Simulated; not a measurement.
Below is a relaxed structure of AlCu3. The cell was found from a structure generator's guess, not taken from experiment.

All numbers below come from an electronic-structure code, DFT PBE, scalar-relativistic, plane waves, PAW. Cutoff 420 eV, Γ-centred mesh, Gaussian smearing, no spin polarisation.

```
CELL_PARAMETERS angstrom
2.66188 -3.42928 0.00000
2.66188 3.42928 0.00000
0.00000 0.00000 2.76530
ATOMIC_POSITIONS crystal
Al 0.00000 0.00000 0.00000
Cu 0.00000 0.50000 0.50000
Cu 0.50000 0.50000 0.00000
Cu 0.50000 0.00000 0.50000
```

The zero of energy is the elements' standard structures at the same level; no fitted shifts are applied.

(1) What space group does it have?

(2) What is its formation energy per atom?

(3) Is it a metal?

Answers

(1) Cmmm (No. 65), with Al and Cu ordered on fcc sites. Conventional cell: a = 5.324 Å, b = 6.859 Å, c = 2.765 Å. Al is surrounded by 10 Cu at 2.57–2.66 Å and 2 Al at 2.77 Å; Cu on a site of symmetry 2/m has 4 Al at 2.57 Å and 8 Cu at 2.57–2.77 Å; Cu on a site of symmetry mmm has 8 Cu at 2.57 Å, 2 Al at 2.66 Å and 2 Cu at 2.77 Å.

(2) −0.14 eV/atom. Whether it is stable depends on the other phases of the system, which aren't compared here.

(3) Yes, bands cross the Fermi level on the 12×12×18 mesh.

The last run used a 12×12×18 mesh (in the run's order of axes) for its 4-atom cell and Gaussian smearing of 0.10 eV. Symmetry constrained the relaxation, so the result can be a saddle point.

Wall time of the runs with 4 atoms in the input, where recorded: PBE single point, 2.1 s; PBE cell relaxation (2 runs), 13 s to 4.6 min each. They ran on one thread of Intel Xeon 6975P-C (Granite Rapids). Launch command: `dft run input.yaml --threads 1 --pin off --max-ram 2560MiB --backend cpu --events-out ev --progress --plain --runs-dir out`. This isn't a like-for-like benchmark. The hosts were shared, and the program was a development build.
